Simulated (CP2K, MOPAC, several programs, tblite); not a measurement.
Energy against volume for rocksalt BeS, at fixed shape and fractional coordinates, computed by several methods (PBE and r2SCAN, where shown, with plane waves in the unnamed code); the cell shown is that of r2SCAN. Space group Fm-3m (No. 225), cubic; conventional cell a = 4.635 Å, 12.44 Å³ an atom. Be is surrounded by 6 S at 2.32 Å; S is surrounded by 6 Be at 2.32 Å. Computed, not measured; no magnetism was allowed, and whether the structure is a known phase isn't checked. Energies count from each curve's lowest point; fits are third-order Birch-Murnaghan.

```
CELL_PARAMETERS angstrom
0.00000 2.31730 2.31730
2.31730 0.00000 2.31730
2.31730 2.31730 0.00000
ATOMIC_POSITIONS crystal
Be 0.00000 0.00000 0.00000
S 0.50000 0.50000 0.50000
```

PM7 (MOPAC), on the shape of the cell shown, as a cluster of 64 atoms at the zone centre:
```csv
V (Å³/atom),E (meV/atom)
10.950,65.25
11.697,0.00
12.444,0.03
13.190,57.07
13.937,127.18
```
The points scatter about a smooth fit, a numerical artefact, so no fit is quoted.

GFN2-xTB (tblite), on the shape of the cell shown, as a cluster of 64 atoms at the zone centre:
```tsv
V (Å³/atom)	E (meV/atom)
10.950	233.06
11.697	113.62
12.444	42.51
13.190	7.62
13.937	0.00
```
The lowest point is an end point, so the minimum isn't bracketed.

PBE/DZVP (CP2K), on the shape of the cell shown:
```csv
V (Å³/atom),E (meV/atom)
10.950,61.95
11.697,27.62
12.444,0.00
13.190,2.67
13.937,28.33
```
The points scatter about a smooth fit, a numerical artefact, so no fit is quoted.

PBE/SZV (CP2K), on the shape of the cell shown:
```
V (Å³/atom)  E (meV/atom)
     10.950        519.94
     11.697        346.45
     12.444        195.12
     13.190         82.93
     13.937          0.00
```
This method gives a far smaller gap than DFT in a full basis, or none.
The lowest point is an end point, so the minimum isn't bracketed.

GFN1-xTB (tblite), on the shape of the cell shown, as a cluster of 64 atoms at the zone centre:

| V (Å³/atom) | E (meV/atom) |
| --- | --- |
| 10.950 | 138.12 |
| 11.697 | 45.62 |
| 12.444 | 3.74 |
| 13.190 | 0.00 |
| 13.937 | 25.26 |

V₀ = 12.89 Å³ an atom and B₀ = 119 GPa.

Wall-clock times, where recorded: PBE single point in CP2K (10 runs, 2 atoms), 2.8 to 5 s each on 2 threads. They ran on Arm Neoverse V1. Each time covers all that its run computed. The hosts were shared, so the times are rough.
